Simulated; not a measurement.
# TlSbSe2: the cell at several levels of theory

An exercise on one series of results from a longer session: the logs are not shown, and one member is left open.

Program: an electronic-structure code. PAW datasets, plane waves, zero pressure. All values are calculated for a non-magnetic cell, which may be hypothetical.

### The system as given

This is the cell as the run starts from it, not yet at rest; its lengths are not the crystal's.

Space group R-3m (No. 166), trigonal; a = 3.867 Å, c = 18.945 Å in the conventional setting, 20.45 Å³ an atom. Around Tl lie 6 Se at 2.73 Å; around Sb lie 6 Se at 2.73 Å; around Se lie 3 Tl at 2.73 Å and 3 Sb at 2.73 Å.

As a file:

Space group R-3m:H (No. 166). a = 3.867 Å, b = 3.867 Å, c = 18.945 Å, α = 90.00°, β = 90.00°, γ = 120.00°
```tsv
atom	site	symmetry	x	y	z
Tl	3a	-3m	0.0000	0.0000	0.0000
Sb	3b	-3m	0.6667	0.3333	0.8333
Se	6c	3m	0.3333	0.6667	0.9167
```

Set-up of the first run:

input.yaml reads:

```yaml
crystal:
  lattice:
    - [1.9336156665, 1.1163735256, 6.3151623221]
    - [-1.9336156665, 1.1163735256, 6.3151623221]
    - [0.0, -2.2327470511, 6.3151623221]
  atoms:
    - { symbol: Tl, position: [1.0, 0.0, 0.0] }
    - { symbol: Sb, position: [0.5, 0.5, 0.5] }
    - { symbol: Se, position: [0.25, 0.25, 0.25] }
    - { symbol: Se, position: [0.75, 0.75, 0.75] }
kpoints:
  mp_grid: { grid: [8, 8, 8] }
hamiltonian:
  xc: pbe
scf:
  occupations: { method: fermi_dirac, width: 0.02 }
relax:
  f_tol: 0.005
  cell: {}
```

Run with:

```bash
dft run input.yaml --threads 2 --pin off --max-ram 2211MiB --backend cpu --events-out ev --progress --plain --runs-dir out
```

Among the steps run: PBE: cell and atoms; Relaxation with r2SCAN; Relaxation with PBEsol; Relaxing with LDA; Relaxation with HSE06.

One table of the session follows, with a row left open; its other results are not shown here.

It belongs to the step «The cells side by side». 

```
 level  a (Å)   c (Å)  volume (Å³/atom)
   PBE      ?       ?                 ?
r2SCAN  4.191  22.718            28.803
PBEsol  4.154  22.037            27.438
   LDA  4.120  21.562            26.415
 HSE06  4.177  22.699            28.578
```

**Question.** Estimate the row for PBE.

As computed: a (Å): 4.229; c (Å): 22.808; volume (Å³/atom): 29.434. In the column «a (Å)» it is the highest.

From the start to the first minimum the volume moved by +43.9 %. The volume runs from LDA (least) to PBE (most), a spread of 11.4 %, or 3.7 % in length if all axes shared it alike. The meshes differ: PBE 8×8×8, r2SCAN 6×6×6, PBEsol 6×6×6, LDA 6×6×6, HSE06 4×4×4.

Wall time of the runs with 4 atoms in the input: PBEsol relaxation, 17 s; LDA relaxation, 18 s; r2SCAN relaxation, 41 s; PBE relaxation, 53 s; HSE06 relaxation, 3 min. They ran on 2 threads of Arm Neoverse V2. Each time covers all that its run computed. The hosts were shared, and the program was a development build.
